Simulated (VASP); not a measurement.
Input of a VASP 6.6.1 run:

The input INCAR:

```
ALGO = Normal
EDIFF = 1E-6
EDIFFG = -0.005
ENCUT = 520
IBRION = 2
ISIF = 2
ISMEAR = 1
KPAR = 2
LASPH = True
LCHARG = False
LREAL = False
LWAVE = False
NELM = 120
NSW = 40
PREC = Accurate
SIGMA = 0.1
```

KPOINTS

```
k-points
0
Gamma
  13 13 1
```

The input POSCAR:

```
CoSi2
1.0
    3.8402969286      0.0000000000      0.0000000000
   -1.9201484643      3.3257946983      0.0000000000
    0.0000000000      0.0000000000     29.9840000000
Si Co
12 6
Direct
    0.6666666667      0.3333333333      0.2167822839
    0.3333333333      0.6666666667      0.2682764141
    0.0000000000      0.0000000000      0.3197705443
    0.6666666667      0.3333333333      0.3712646745
    0.3333333333      0.6666666667      0.4227588047
    0.0000000000      0.0000000000      0.4742529349
    0.6666666667      0.3333333333      0.5257470651
    0.3333333333      0.6666666667      0.5772411953
    0.0000000000      0.0000000000      0.6287353255
    0.6666666667      0.3333333333      0.6802294557
    0.3333333333      0.6666666667      0.7317235859
    0.0000000000      0.0000000000      0.7832177161
    0.0000000000      0.0000000000      0.2425293490
    0.3333333333      0.6666666667      0.3455176094
    0.6666666667      0.3333333333      0.4485058698
    0.0000000000      0.0000000000      0.5514941302
    0.3333333333      0.6666666667      0.6544823906
    0.6666666667      0.3333333333      0.7574706510
```

Potentials or basis: VASP PAW LDA potentials, release 64 (Si, Co).

The run is started by

```sh
$ cat potpaw_LDA.64/Si/POTCAR potpaw_LDA.64/Co/POTCAR > POTCAR
$ mpirun -np 2 vasp_std > vasp.out
```

(1) Estimate the energy gained by relaxing.

(2) Estimate the band gap on the k mesh.

## Answers

(1) 30.5 meV/atom.

(2) none (metal or under the smearing width).

Cost: the LDA relaxation behind this (18 atoms in its input) needed 79 min of wall time on 2 MPI ranks of AMD EPYC 9R45 (Zen 5). The host was shared with other jobs.
